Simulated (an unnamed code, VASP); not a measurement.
Two plane-wave programs on CaF2

Contents of INCAR:

```
SYSTEM = CaF2
PREC = Accurate
ENCUT = 520
EDIFF = 1E-6
ISMEAR = -1
SIGMA = 0.02
LREAL = .FALSE.
LASPH = .TRUE.
NELM = 100
ALGO = Fast
ISIF = 2
LWAVE = .FALSE.
LCHARG = .TRUE.
GGA = PE
LELF = .TRUE.
LVHAR = .TRUE.
NBANDS = 19
```

KPOINTS

```
regular mesh
0
G
  8 8 8
  0 0 0
```

The input POSCAR:

```
CaF2
1.0
    0.0000000000      2.7195929737      2.7195929737
    2.5757265054      0.0000000000      2.7195929737
    2.5757265054      2.7195929737      0.0000000000
Ca F
1 2
Direct
    0.0000000000      0.0000000000      0.0000000000
    0.2500000000      0.2500000000      0.2500000000
    0.7500000000      0.7500000000      0.7500000000
```

Input for the unnamed code:

```yaml
crystal:
  lattice:
    - [0.0, 2.7195929737, 2.7195929737]
    - [2.5757265054, 0.0, 2.7195929737]
    - [2.5757265054, 2.7195929737, 0.0]
  atoms:
    - { symbol: Ca, position: [0.0, 0.0, 0.0] }
    - { symbol: F, position: [0.25, 0.25, 0.25] }
    - { symbol: F, position: [0.75, 0.75, 0.75] }
kpoints:
  mp_grid: { grid: [8, 8, 8] }
  band_path:
    path:
      - [0.0, 0.0, 0.0]
      - [0.5, 0.0, 0.5]
      - [0.625, 0.25, 0.625]
      - [0.375, 0.375, 0.75]
      - [0.5, 0.5, 0.5]
      - [0.5, 0.25, 0.75]
    npoints: 1
hamiltonian:
  xc: pbe
scf:
  occupations: { method: fermi_dirac, width: 0.02 }
  n_extra_bands: 4
output:
  forces: true
  stress: true
  eigenvalues: true
```

Change from the starting cell: uniaxial_x strain -5.3%.

Alike in both runs: task single point; functional PBE; k mesh 8 × 8 × 8; occupations fermi-dirac, width 0.02 eV; no spin polarisation.

|  | VASP | unnamed code |
| --- | --- | --- |
| version | VASP 6.6.1 | unnamed code |
| potentials or method | VASP PAW PBE potentials, release 64 (Ca_sv, F) | plane waves, PAW |
| plane-wave cutoff (eV) | 520 | 420 |
| valence electrons in the cell | 24 | 24 |

The unnamed code gave:

* gap on the k mesh at the Fermi level (eV): 7.41
* pressure (GPa): 9.0
* largest component of the traceless stress (GPa): 4.61

Task: What did VASP give for the same quantities?

Result: gap on the k mesh at the Fermi level (eV): 7.38; pressure (GPa): 9.4; largest component of the traceless stress (GPa): 4.57.

With one functional, cell and mesh, what is left measures potentials, basis and numerics.

A k mesh can miss the band edges.
